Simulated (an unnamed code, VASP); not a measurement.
## One calculation of H4CN2O, two programs

```
CELL_PARAMETERS angstrom
5.57800 0.00000 0.00000
0.00000 5.57800 0.00000
0.00000 0.00000 4.68600
ATOMIC_POSITIONS crystal
H 0.25962 0.75962 0.28440
H 0.75962 0.74038 0.71560
H 0.74038 0.24038 0.28440
H 0.24038 0.25962 0.71560
H 0.14388 0.64388 0.96248
H 0.64388 0.85612 0.03752
H 0.85612 0.35612 0.96248
H 0.35612 0.14388 0.03752
C 0.00000 0.50000 0.32981
C 0.50000 0.00000 0.67019
N 0.14603 0.64603 0.18003
N 0.64603 0.85397 0.81997
N 0.85397 0.35397 0.18003
N 0.35397 0.14603 0.81997
O 0.00000 0.50000 0.60140
O 0.50000 0.00000 0.39860
```

Alike in both runs: task electric field gradients; functional r2SCAN; k mesh 4 × 4 × 5; occupations fermi-dirac, width 0.02 eV; no spin polarisation.

|  | VASP | unnamed code |
| --- | --- | --- |
| version | VASP 6.6.1 | unnamed code |
| potentials or method | VASP PAW PBE potentials, release 64 (H, C, N, O) | plane-wave PAW, scalar-relativistic |
| plane-wave cutoff (eV) | 520 | 500 |
| valence electrons in the cell | 48 | 48 |

The unnamed code gave:

| Quantity | Value |
| --- | --- |
| gap on the k mesh at the Fermi level (eV) | 5.55 |
| pressure (GPa) | -2.4 |
| largest component of the traceless stress (GPa) | 1.89 |
| rms of the force components (eV/Å) | 0.197 |
| Vzz of the field gradient on the site that differs most (V/Å²) | 28.4 |

Q: What did VASP give for the same quantities?

A: gap on the k mesh at the Fermi level (eV): 5.55; pressure (GPa): -2.0; largest component of the traceless stress (GPa): 0.98; rms of the force components (eV/Å): 0.127; Vzz of the field gradient on the site that differs most (V/Å²): 38.2.

Atom by atom the forces differ by 0.115 eV/Å (rms over components). With one functional, cell and mesh, what is left measures potentials, basis and numerics.

Caveats: the PAW data sets were made with another functional, which shifts forces and pressure a little (VASP); an odd mesh through Γ misses points on the zone boundary, where band edges often lie. r2SCAN opens gaps a little over a GGA but as a rule still falls short of measured ones.

Cost of the runs:

|  | VASP | unnamed code |
| --- | --- | --- |
| wall time | not given | 38 s |
| run on | 1 core | 1 thread |
| processor | Intel Xeon Platinum 8375C (Ice Lake) | not recorded |
| launch command | `mpirun -np 1 vasp_std > vasp.out` | `dft run input.yaml --threads 1 --pin off --max-ram 2560MiB --backend cpu --events-out ev --progress --plain --runs-dir out` |

Each run was timed once on a shared host, so it is rough. A time includes anything else that the run computed. The unnamed code was a development build.
